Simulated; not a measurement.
# Mo/AlN/Mo: conductance against the thickness of the layer, part 3 of 6

How fast does the current through Mo/AlN/Mo fall with each added layer? Both electrodes are Mo bcc(001); the barrier is AlN zinc blende(001) (N and N faces). In the first transport cell, after relaxation, the nearest pair of electrode and barrier is Mo–N at 2.11 Å, at a slant, at the lower face and Mo–N at 2.16 Å, at a slant, at the upper one. All share a net of side 3.15 Å, which strains the lower electrode by +0.0 % and the barrier by +1.2 %, against typed lattice constants near PBE's. The first steps treat the bulk electrodes alone.

PBE DFT, plane waves, PAW files (the session's first sound run).

So far. Step 3 (Relaxation): The largest force component on a free atom ends at 0.032 eV/Å. At one or more of this run's solves the program warned of density in the dipole ramp over its bound, where dipole, forces and levels can be off.

## 4. T(E) of the junction

This step: PBE DFT, plane waves, PAW files; ballistic transmission by layer matching between semi-infinite leads.

System of this step: Mo/AlN/Mo. The cell holds 31 atoms: 22 Mo, 5 N and 4 Al. Its edges and angles: a = 3.150 Å, b = 3.150 Å, c = 57.370 Å, α = 90.0°, β = 90.0°, γ = 90.0°. Regions: left electrode, 11 atoms (11 Mo); barrier, 9 atoms (5 N and 4 Al); right electrode, 11 atoms (11 Mo). Vacuum lies along c.

The relaxed core is set between ideal electrode layers (this cell holds 9 atomic planes between the electrodes; where that differs from the relaxed slab, whole periods were copied in or cut out without a new relaxation), which the solver continues as semi-infinite leads. A wide energy window on a coarse mesh (10×10) shows where the Fermi level lies against the barrier's bands; the projected density of states shows how far the metals' states reach in.

input.yaml reads:

```yaml
crystal:
  lattice:
    - [3.15, 0.0, 0.0]
    - [0.0, 3.15, 0.0]
    - [0.0, 0.0, 57.3702101257]
  atoms:
    - { symbol: Mo, position: [0.0, 0.0, 0.1220145435] }
    - { symbol: Mo, position: [0.5, 0.5, 0.149617847] }
    - { symbol: Mo, position: [0.0, 0.0, 0.1772211506] }
    - { symbol: Mo, position: [0.5, 0.5, 0.2048244541] }
    - { symbol: Mo, position: [0.0, 0.0, 0.2324277576] }
    - { symbol: Mo, position: [0.5, 0.5, 0.2600310611] }
    - { symbol: Mo, position: [0.0, 0.0, 0.2876343646] }
    - { symbol: Mo, position: [0.5, 0.5, 0.3152376681] }
    - { symbol: Mo, position: [0.0, 0.0, 0.3428409717] }
    - { symbol: Mo, position: [0.5, 0.5, 0.3704442752] }
    - { symbol: Mo, position: [0.0, 0.0, 0.398435499] }
    - { symbol: "N", position: [0.5, 0.0, 0.4228833064] }
    - { symbol: Al, position: [0.5, 0.5, 0.4413411061] }
    - { symbol: "N", position: [0.0, 0.5, 0.4605895182] }
    - { symbol: Al, position: [0.0, 0.0, 0.4793937677] }
    - { symbol: "N", position: [0.5, 0.0, 0.4985425783] }
    - { symbol: Al, position: [0.5, 0.5, 0.5173402948] }
    - { symbol: "N", position: [0.0, 0.5, 0.5364709632] }
    - { symbol: Al, position: [0.0, 0.0, 0.5552749129] }
    - { symbol: "N", position: [0.5, 0.0, 0.5758728958] }
    - { symbol: Mo, position: [0.0, 0.0, 0.6015615849] }
    - { symbol: Mo, position: [0.5, 0.5, 0.6295557248] }
    - { symbol: Mo, position: [0.0, 0.0, 0.6571590283] }
    - { symbol: Mo, position: [0.5, 0.5, 0.6847623319] }
    - { symbol: Mo, position: [0.0, 0.0, 0.7123656354] }
    - { symbol: Mo, position: [0.5, 0.5, 0.7399689389] }
    - { symbol: Mo, position: [0.0, 0.0, 0.7675722424] }
    - { symbol: Mo, position: [0.5, 0.5, 0.7951755459] }
    - { symbol: Mo, position: [0.0, 0.0, 0.8227788494] }
    - { symbol: Mo, position: [0.5, 0.5, 0.850382153] }
    - { symbol: Mo, position: [0.0, 0.0, 0.8779854565] }
kpoints:
  mp_grid: { grid: [8, 8, 1] }
scf:
  occupations: { method: fermi_dirac, width: 0.1 }
  max_iter: 150
hamiltonian:
  xc: pbe
output:
  transmission:
    kmesh: [10, 10]
    e_range: [-4, 2]
    de: 0.1
    leads: [[4, 5], [25, 26]]
  dos: { projected: true, e_range: [-6, 5], de: 0.05 }
  write_potential: true
  write_density: true
  volumetric_format: npy
  elf: true
```

Command:

```
$ dft run input.yaml --threads 4 --pin off --max-ram 12288MiB --backend cpu --events-out ev --progress --plain --runs-dir out
```

Numbers of over 12 decimals in the logs are rounded to 6 here.

What it wrote:

```text
[...]
Crystal: 31 atoms, lattice volume = 569.256 Å³
Basis set: ecut = 420 eV, 11183 PW (Γ)
Bands: 207, of which v1, the nominal top of the filled ones, is band 173 counted from 1 (172 counted from 0)
Symmetry: 4 space group operations
[...]
k-points: 25 of 64
[...]
SCF iter   1: F=—  HF=-113107.808396 eV  |F-HF|=—  |Δ(HF+E_count)|=         —  Δρ=1.30e-2  dr2=5.84e1  ethr=1.77e-3  ⟨swp⟩=8.4  Hψ=23153  notcnv=0
[...]
SCF iter  10: F=-113107.384520 eV  HF=-113107.384520 eV  |F-HF|=3.96e-8  |Δ(HF+E_count)|=   2.97e-8  Δρ=1.81e-6  dr2=6.60e-8  ethr=2.90e-11  ⟨swp⟩=7.8  Hψ=14598  notcnv=0
SCF 1 converged in 10 iterations: F = -113107.384520 eV  dr2 = 6.60e-8
[...]
transmission: 227 of 2268 steps passed
transmission: 454 of 2268 steps passed
[...]
transmission: 2268 of 2268 steps passed
WARN: The output density's exchange-correlation potential varies sharply where the density is thin. Do not read a vacuum level from v_tot or v_xc, or from such a field of the output density. On a cell that repeats whose density bears no net charge and no dipole along the vacuum's axis use v_es (v_loc + v_h of the components); under efield.dipole_correction with no amplitude use v_es + v_field, which holds any externa [...]
SCF converged after 10 iterations
Free energy (F): -113107.384520 eV
[...]
Internal energy: -113106.790705 eV  (E = F + TS)
E sigma→0 (E₀):  -113107.087612 eV
Entropy (-TS):   -0.593815 eV (-19.155 meV/atom)
Fermi energy:    13.250141 eV
[...]
--- Band table (eV; the first three rows and the last of 25) ---
  k-point 0: bands = [... 169 lower, 12.6838, 12.7269, 12.9528, 13.0569, 13.0998, 13.1498, 13.1540, 13.1640, ... 30 higher]
  k-point 1: bands = [... 169 lower, 13.0893, 13.1012, 13.1057, 13.1073, 13.1158, 13.2280, 13.2769, 13.3045, ... 30 higher]
  k-point 2: bands = [... 169 lower, 12.8998, 13.1199, 13.1555, 13.1866, 13.2418, 13.6353, 13.6363, 13.6375, ... 30 higher]
  k-point 24: bands = [... 169 lower, 14.3389, 14.8326, 14.8346, 14.8528, 15.0452, 15.0455, 15.0509, 15.0598, ... 30 higher]
--- Transmission ---
  basis      : 89 plane waves across, 63 finite elements along
  points     : 36, standing for a mesh of 10 x 10
  energies   : 61 from -4.000000 to 2.000000 eV about the Fermi level, 0.100000 eV apart; the leads are filled to 0.000000 eV, and channels, transmission and decay are at 0.000000 eV
  crystal 0  : Mo1, at the sites [4, 5], period 1.5836 Å, over 15.84 Å; its Hamiltonian steps by up to 55.1 meV: too much for a lead, lay more layers or, if its atoms are ordered, name the step of that order
    offset         : up to 0.0000 Å between an atom of the period and one for which it stands
    channels       : 1.620000e0 a spin
    conductance    : none, the energies end too early or step too widely for 300 K: set another output.transmission.e_range or a lower de, or, where they end at an eighth of basis.ecutwfc, a higher one
    slowest decay  : 0.0675 /Å at (0.2000, 0.5000)
[...]
channels       : 1.620000e0 a spin
[...]
slowest decay  : 0.0638 /Å at (0.5000, 0.2000)
  junction   : crystal 0 to crystal 1, 14.82 to 42.36 Å
    transmission   : 7.821261e-4 a spin
[...]
```

Wall time 7.1 min (4 threads of Arm Neoverse V1, shared host); peak memory 4.4 GiB; 24 min of CPU time.

Reading the cycles: dr2 is the Hartree energy of the density residual (eV), the measure of convergence; HF is the Harris–Foulkes estimate of the energy, which meets the free energy F at convergence.

Numbers from this step:

| Property | Result |
| --- | --- |
| free energy | -113107.3845 eV |
| Fermi energy | 13.25 eV |
| level to which the leads are filled | 0 eV from the Fermi level |
| transmission at the Fermi level (a spin, zone mean) | 7.82e-4 |
| channels of the lower lead | 1.62 |
| channels of the upper lead | 1.62 |
| potential step in the lower lead | 55.1 meV |
| potential step in the upper lead | 23.9 meV |

One spin. The transmission, zone mean by energy, zero at the Fermi level:

```
energy (eV)  transmission, zone mean
      -4.00                    0.399
      -3.80                    0.411
      -3.60                    0.281
      -3.40                   0.0875
      -3.20                    0.105
      -3.00                    0.171
      -2.80                    0.237
      -2.60                    0.184
      -2.30                   0.0215
      -2.10                  0.00988
      -1.90                  0.00302
      -1.70                  0.00250
      -1.50                  0.00183
      -1.30                  0.00142
      -1.10                  0.00125
      -0.90                  0.00115
      -0.70                  0.00122
      -0.50                   6.9e-4
      -0.30                  0.00203
      -0.10                  0.00106
       0.00                   7.8e-4
       0.10                   7.2e-4
       0.30                   7.4e-4
       0.60                   6.3e-4
       0.80                   7.1e-4
       1.00                   8.8e-4
       1.20                  0.00111
       1.40                  0.00128
       1.60                  0.00457
       1.80                   0.0125
       2.00                   0.0218
```

One spin. Open channels, zone mean against energy, zero at the Fermi level:

| energy (eV) | lower lead | upper lead |
| --- | --- | --- |
| -4.00 | 1.93 | 1.93 |
| -3.70 | 1.73 | 1.73 |
| -3.40 | 0.93 | 0.93 |
| -3.10 | 1.89 | 1.89 |
| -2.90 | 2.57 | 2.57 |
| -2.60 | 1.67 | 1.67 |
| -2.30 | 1.71 | 1.71 |
| -2.00 | 2.15 | 2.15 |
| -1.70 | 3.31 | 3.27 |
| -1.40 | 2.43 | 2.63 |
| -1.10 | 1.94 | 1.98 |
| -0.90 | 1.74 | 1.74 |
| -0.60 | 1.42 | 1.54 |
| -0.30 | 1.54 | 1.54 |
| 0.00 | 1.62 | 1.62 |
| 0.30 | 1.94 | 2.02 |
| 0.60 | 2.3 | 2.3 |
| 0.90 | 2.86 | 2.86 |
| 1.10 | 2.66 | 2.62 |
| 1.40 | 2.54 | 2.54 |
| 1.70 | 2.28 | 2.35 |
| 2.00 | 2.42 | 2.42 |

Transmission over k1 and k2. At 0.0000 eV from the Fermi level; zeros and values more than six decades under the largest are shown at that floor.

log10 of the mean of each cell; the least values stand at a floor. Values, 10 rows by 10 columns:
```
-2.7 -4.3 -7.6 -7.6 -5.2 -3.2 -5.2 -7.6 -7.6 -4.3
-7.6 -7.6 -7.6 -7.6 -5.5 -2.8 -5.5 -7.6 -7.6 -7.6
-7.6 -7.6 -7.6 -4.6 -3.8 -6.3 -3.8 -4.6 -7.6 -7.6
-3.9 -3.8 -4.2 -5.0 -2.5 -2.1 -2.5 -5.0 -4.2 -3.8
-3.6 -4.5 -4.1 -6.3 -2.3 -1.6 -2.3 -6.3 -4.1 -4.5
-3.9 -3.8 -4.2 -5.0 -2.5 -2.1 -2.5 -5.0 -4.2 -3.8
-7.6 -7.6 -7.6 -4.6 -3.8 -6.3 -3.8 -4.6 -7.6 -7.6
-7.6 -7.6 -7.6 -7.6 -5.5 -2.8 -5.5 -7.6 -7.6 -7.6
-2.7 -4.3 -7.6 -7.6 -5.2 -3.2 -5.2 -7.6 -7.6 -4.3
-2.5 -4.6 -7.6 -7.6 -3.9 -3.4 -3.9 -7.6 -7.6 -4.6
```
Columns: k1 (b1) from -0.5 to 0.4; rows upwards: k2 (b2) from -0.5 to 0.4.

Open channels of the lower lead over k1 and k2. At 0.0000 eV from the Fermi level.

Ten even steps from '_' (0.00) to '@' (4.00):
```
++::____##@@##____::
________::##::______
______::++++++::____
@@##::++@@@@@@++::##
@@@@##++@@@@@@++##@@
@@##::++@@@@@@++::##
______::++++++::____
________::##::______
++::____##@@##____::
++++____@@@@@@____++
```
Columns: k1 (b1) from -0.5 to 0.4; rows upwards: k2 (b2) from -0.5 to 0.4.

Projected DOS an atom over height of the atomic layer and energy from the Fermi level. Layers: Mo Mo Mo Mo Mo Mo Mo Mo Mo Mo Mo N Al N Al N Al N Al N Mo Mo Mo Mo Mo Mo Mo Mo Mo Mo Mo; projections on atoms miss part of the total, and the computed bands can run out at the top of the range; a column is the mean of 2 neighbouring layers, the last of those left over.

Ten even steps from '_' (0.00 states/eV) to '@' (2.43 states/eV), each cell a mean:
```
**++==++++::________==++====++**
++--====--..________----==--==**
==------::::________--------::++
++::::::::::________--::::::::%%
**::::....::________--::::::::@@
**::..::::==________==::..::::@@
--::::::----________--::::::::++
==------==::______..==--------++
++******++::______..++**####++**
++++****++::______..++++****++++
++==----++::....__..++==----++++
**++==++++::----....++++==++++++
++**##**##--====--..++####**##--
****++++++--::----..==****++##++
--==----====----==..--==::--==--
--******++++--::--::==******++..
--++++++++==....::::==++++++++..
::++==++==::....::----++==++==..
..--====::::......::::--====::__
__......__..__..............____
__________--..........__________
________________________________
```
Columns: height of the atomic layer (Å) from 7.79 to 50.4 (not evenly spaced); rows upwards: energy from the Fermi level (eV) from -6 to 1.2.

Electrostatic potential energy in the ca plane at fractional y = 0.000, with atoms of Mo and N and Al within 0.2 Å of it. With pseudopotentials it is smooth inside the atoms' cores, unlike the true potential.

Values in eV, 5 rows by 16 columns, each cell a mean:
```
-32  12 -22 -39  11 -13 -45   7  16  13   0   2  15  15   2   0
  5  14   7   3  14  10   1 -11  10  14   8  -5   1  14  10   4
 13  14  14  13  14  14  11 -37   2  14  13 -21 -16  14  13   3
 -4  14   0  -8  13   4 -11   1  13  14   4   1   9  15   7   2
-40  11 -30 -47  10 -19 -54   5  16  13   2   2  15  15   2   1
```
Columns run along c (16.0 Å, from fractional 0.29 to 0.57 of the cell; values clipped at the 3rd and 97th percentile), rows up along a (3.1 Å). Atoms in or near the plane, at fractional coordinates: Mo at (0.34, 0.00), Mo at (0.40, 0.00), N at (0.42, 0.50), Al at (0.48, 0.00), N at (0.50, 0.50), Al at (0.56, 0.00).

ELF in the ca plane at fractional y = 0.000, with atoms of Mo and N and Al within 0.2 Å of it. It is the smooth field of the valence electrons, not physical close to the nuclei.

Ten even steps from '0' (0.02) to '9' (0.87), each cell a mean:
```
26768423227777324247777222100010000342100011
23665235424664245324663577410011027997510011
42112344442112345432115888851000269988851001
54334544454334444554238715973000269715973000
44223444443223444543127856862000269857862000
32333245432332345322323788730001159998731001
25777324326886334237875344200011003775200011
26647513237557324248567210000010000121000010
```
Columns run along c (16.0 Å, from fractional 0.27 to 0.55 of the cell), rows up along a (3.1 Å). Atoms in or near the plane, at fractional coordinates: Mo at (0.29, 0.00), Mo at (0.34, 0.00), Mo at (0.40, 0.00), N at (0.42, 0.50), Al at (0.48, 0.00), N at (0.50, 0.50).

Valence density in the ca plane at fractional y = 0.000, with atoms of Mo and N and Al within 0.2 Å of it. It is the smooth field of the valence electrons, not physical close to the nuclei.

Ten even steps from '0' (0.1 e/Å³) to '9' (6.5 e/Å³), each cell a mean:
```
95100027983000038961000000000000000000000000
31000002331000013321000000000000000000000000
00000000000000000001331000000001321000000001
00000000000000000002553000000003552000000002
00000000000000000002442000000002442000000002
10000001110000001111110000000001110000000001
63000015752000025741000000000000000000000000
96100028994000049982000000000000000000000000
```
Columns run along c (16.0 Å, from fractional 0.29 to 0.57 of the cell), rows up along a (3.1 Å). Atoms in or near the plane, at fractional coordinates: Mo at (0.34, 0.00), Mo at (0.40, 0.00), N at (0.42, 0.50), Al at (0.48, 0.00), N at (0.50, 0.50), Al at (0.56, 0.00).

At the Fermi level the transmission is 7.8e-4, as a zone mean for one spin on this coarse mesh. At the Fermi level the layers of this cell's barrier hold from 0.0039 to 0.37 states an eV and atom. In the worse lead the potential repeats within 55 meV, which the program flags as too much for a lead, so G carries that doubt.

(Part 3 of 6 ends here.)

[Logs are printed without paths, hosts, clocks, repeated set-up lines and the standing remarks that a program may print on its own settings, such as how far it seeks lower states.]

[Hosts, paths, dates, database ids (printed as entryN), source tags and the programs' standing remarks are cut or masked in the printed files.]
